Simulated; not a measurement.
# Structure optimisation: rubidium, omega (AlB2-type)

The calculation used DFT, LDA (PW92), plane waves (420 eV) with PAW, scalar-relativistic. (PAW data from PBE, frozen cores regenerated.)

k-point mesh 5×5×7, Fermi-Dirac smearing 0.1 eV, no spin polarisation. Cell and atoms relax.

Starting structure:

```yaml
crystal:
  lattice:
    - [7.8956864786, 0.0, 0.0]
    - [-3.9478432393, 6.8378650708, 0.0]
    - [0.0, 0.0, 4.8400558114]
  atoms:
    - { symbol: Rb, position: [0.0, 0.0, 0.0] }
    - { symbol: Rb, position: [0.3333333333, 0.6666666667, 0.5] }
    - { symbol: Rb, position: [0.6666666667, 0.3333333333, 0.5] }
hamiltonian:
  xc: lda
  pseudopotentials:
    kind: paw
    paw:
      Rb: "pseudopotentials/Rb.paw"
basis:
  ecutwfc: 420
  fft_grid_basis: typed
kpoints:
  mp_grid: { grid: [5, 5, 7], shift: [0, 0, 0] }
magnetization:
  spin_polarized: false
scf:
  occupations: { method: fermi_dirac, width: 0.1 }
relax:
  max_steps: 60
  f_tol: 0.01
  cell: {}
output:
  write_density: true
  write_potential: true
  elf: true
  volumetric_format: npy
```

Problem. The pressure at the start is -0.3 GPa. By how much does the volume change?

Solution. From 87.10 to 78.28 Å³ per atom, -10.1 %. The final cell has a = 7.684 Å, c = 4.593 Å (c/a = 0.598).

Problem. How much energy does the relaxation gain?

Solution. 9.8 meV per atom.

Path of the relaxation (the plane waves are chosen anew near the end, which can shift the energy a little):

```json
{"step": "0", "E − E(final) (meV/atom)": "9.78", "V (Å³/atom)": "87.104", "P (GPa)": "-0.30", "max force (eV/Å)": "0.000"}
{"step": "1", "E − E(final) (meV/atom)": "7.91", "V (Å³/atom)": "86.131", "P (GPa)": "-0.28", "max force (eV/Å)": "0.000"}
{"step": "2", "E − E(final) (meV/atom)": "-0.01", "V (Å³/atom)": "77.743", "P (GPa)": "0.02", "max force (eV/Å)": "0.000"}
{"step": "3", "E − E(final) (meV/atom)": "-0.04", "V (Å³/atom)": "78.281", "P (GPa)": "0.00", "max force (eV/Å)": "0.000"}
{"step": "4", "E − E(final) (meV/atom)": "0.00", "V (Å³/atom)": "78.281", "P (GPa)": "0.00", "max force (eV/Å)": "0.000"}
```

Time and hardware: the run behind this (3 atoms in its input) took 8.9 s of wall time on 2 threads (processor not recorded). The program was a development build.
